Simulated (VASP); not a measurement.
# MoSi₃₁C₃₂: excited state by fixed occupations

MoSi₃₁C₃₂, defect, 64 atoms in the cell. PBE, excited states by fixed occupations; PAW potentials Si, C, Mo_sv (PBE set).

Electron moved: highest filled to lowest empty minority-spin level, shared evenly among levels of one energy; Spin moment (muB): 2.

## Input

INCAR.step1:
```
PREC     = Accurate       # precision mode
ENCUT    = 450            # plane-wave cutoff, eV
EDIFF    = 1E-6           # SCF threshold, eV
NELM     = 200            # most SCF steps
ALGO     = Normal         # electronic algorithm
ISMEAR   = 0              # smearing method
SIGMA    = 0.01           # smearing width, eV
LREAL    = Auto         
LASPH    = True           # aspherical terms in the spheres
LMAXMIX  = 4              # l up to which the mixer works
LORBIT   = 11             # projections on sites
LWAVE    = True           # write WAVECAR
LCHARG   = False          # write CHGCAR
GGA      = PE             # functional
ISYM     = 0            
ISPIN    = 2              # spin polarisation
MAGMOM   = 0.0312 0.0312 0.0312 0.0312 0.0312 0.0312 0.0312 0.0312 0.0312 0.0312 0.0312 0.0312 0.0312 0.0312 0.0312 0.0312 0.0312 0.0312 0.0312 0.0312 0.0312 0.0312 0.0312 0.0312 0.0312 0.0312 0.0312 0.0312 0.0312 0.0312 0.0312 0.0312 0.0312 0.0312 0.0312 0.0312 0.0312 0.0312 0.0312 0.0312 0.0312 0.0312 0.0312 0.0312 0.0312 0.0312 0.0312 0.0312 0.0312 0.0312 0.0312 0.0312 0.0312 0.0312 0.0312 0.0312 0.0312 0.0312 0.0312 0.0312 0.0312 0.0312 0.0312 0.0312 # initial moments
NBANDS   = 157            # bands
IBRION   = 2              # ionic algorithm
NSW      = 80             # ionic steps
EDIFFG   = -0.01          # ionic threshold
NUPDOWN  = 2              # fixed moment
```

INCAR.step2, as INCAR.step1 but for:
```
- EDIFF = 1E-6
- ALGO = Normal
- ISMEAR = 0
- NBANDS = 157
- IBRION = 2
- NSW = 80
- EDIFFG = -0.01
- NUPDOWN = 2
+ EDIFF = 1E-5
+ ALGO = All
+ ISMEAR = -2
+ NBANDS = 160
+ ISTART = 1
+ LDIAG = False
+ FERWE = 134*1 26*0
+ FERDO = 131*1 1*0 3*0.333333 25*0
```

INCAR.step3, as INCAR.step2 but for:
```
+ IBRION = 2
+ NSW = 40
+ EDIFFG = -0.03
+ POTIM = 0.2
```

INCAR.step4, as INCAR.step3 but for:
```
- EDIFF = 1E-5
- ALGO = All
- ISMEAR = -2
- LWAVE = True
- NBANDS = 160
- ISTART = 1
- LDIAG = False
- IBRION = 2
- NSW = 40
- EDIFFG = -0.03
- POTIM = 0.2
- FERWE = 134*1 26*0
- FERDO = 131*1 1*0 3*0.333333 25*0
+ EDIFF = 1E-6
+ ALGO = Normal
+ ISMEAR = 0
+ LWAVE = False
+ NBANDS = 157
+ NUPDOWN = 2
```

KPOINTS:
```
k-points
0
Gamma
  1 1 1
```

POSCAR.step1:
```
Si31MoC32
1.0
    8.7600000000      0.0000000000      0.0000000000
    0.0000000000      8.7600000000      0.0000000000
    0.0000000000      0.0000000000      8.7600000000
Si C Mo
31 32 1
Direct
    0.0001607800      0.2509134800      0.2492637400
    0.2486718300      0.0011444900      0.2512615900
    0.2504224600      0.2493050400      0.0004643400
    0.0001247800      0.0009562000      0.4985740700
    0.0001327200      0.2498184200      0.7487332400
    0.2502461700      0.0000398600      0.7495315500
    0.2504520900      0.2483803700      0.4999387700
    0.0004924800      0.5003242200      0.0012288000
   -0.0013711300      0.7482786800      0.2502729100
    0.2505195800      0.5024198900      0.2507039000
    0.2490023400      0.7509201300     -0.0009653300
   -0.0016961600      0.5029784300      0.5003719500
    0.0008161500      0.7506433200      0.7520685800
    0.2503243200      0.5013900700      0.7488273000
    0.2484107800      0.7516284900      0.5016836300
    0.5005830200      0.0002580700      0.0001897000
    0.4992144300      0.2517564400      0.2507521500
    0.7505775200      0.0004293700      0.2511962500
    0.7505764900      0.2508508700     -0.0013344000
    0.5005822300      0.0024968100      0.4994080800
    0.4998529400      0.2510182000      0.7510928100
    0.7507128200     -0.0018465800      0.7505727500
    0.7486487700      0.2490585600      0.5006256300
    0.4996623000      0.5009242300      0.0035937700
    0.5008871900      0.7508251700      0.2489774800
    0.7492660200      0.4987857700      0.2493920100
    0.7487537100      0.7492469300     -0.0002382700
    0.4988577900      0.4983800300      0.4984458200
    0.5005181700      0.7500682000      0.7511711600
    0.7511922800      0.4996111400      0.7507648900
    0.7483555700      0.7526061900      0.5013646200
    0.1247545300      0.1236721500      0.1254338500
    0.1228652100      0.3741103900      0.3758547500
    0.3750861300      0.1244395400      0.3760853200
    0.3738143400      0.3753250000      0.1244316400
    0.1240326800      0.1255289900      0.6238665800
    0.1271712400      0.3743325200      0.8772714800
    0.3737511700      0.1256917300      0.8736306200
    0.3734690400      0.3751823100      0.6257734700
    0.1235453600      0.6263517700      0.1240895000
    0.1251498000      0.8754335400      0.3756788600
    0.3729477000      0.6268476700      0.3756413200
    0.3745141600      0.8738308700      0.1230661300
    0.1234458600      0.6256220800      0.6246106500
    0.1237083200      0.8743984800      0.8767855200
    0.3746225200      0.6243328200      0.8765417900
    0.3755272700      0.8750505500      0.6243061900
    0.6232278400      0.1236637600      0.1244515300
    0.6247492900      0.3754066700      0.3756298700
    0.8752544800      0.1252516100      0.3738498600
    0.8725402300      0.3744053900      0.1239107900
    0.6242549900      0.1246865800      0.6235803600
    0.6237322900      0.3748854800      0.8751321600
    0.8742511400      0.1255688200      0.8747494800
    0.8738357200      0.3750465000      0.6271488700
    0.6242295400      0.6263312100      0.1265728000
    0.6267102300      0.8740609300      0.3773006600
    0.8751328200      0.6247102900      0.3747370500
    0.8756867300      0.8750583600      0.1247980600
    0.6264652800      0.6241749300      0.6238092000
    0.6259053700      0.8758031900      0.8762488300
    0.8737760300      0.6262344700      0.8755502500
    0.8770120700      0.8735750100      0.6252491300
   -0.0003168600     -0.0018148000     -0.0008160800
```

Commands (each step's output is kept before the next begins):
```
cat potpaw_PBE.64/Si/POTCAR potpaw_PBE.64/C/POTCAR potpaw_PBE.64/Mo_sv/POTCAR > POTCAR
cp INCAR.step1 INCAR
cp POSCAR.step1 POSCAR
mpirun -np 4 vasp_gam > vasp.out
cp CONTCAR POSCAR
cp INCAR.step2 INCAR
mpirun -np 4 vasp_gam > vasp.out
cp INCAR.step3 INCAR
mpirun -np 4 vasp_gam > vasp.out
cp CONTCAR POSCAR
rm WAVECAR CHG
cp INCAR.step4 INCAR
mpirun -np 4 vasp_gam > vasp.out
```

## Result

- Vertical excitation (eV): 1.47
- Zero-phonon line (eV): 1.44
- Vertical emission (eV): 1.40

Limits: The levels moved can belong to the host crystal rather than to the defect; other total spins weren't compared; the defect repeats every 8.8 Å, so neighbours still act on it; the other spin has levels only 0.2 eV apart, so lower excitations exist.

VASP 6.6.1 took 814 s on 4 cores (Intel Xeon 6975P-C (Granite Rapids)), a shared host.
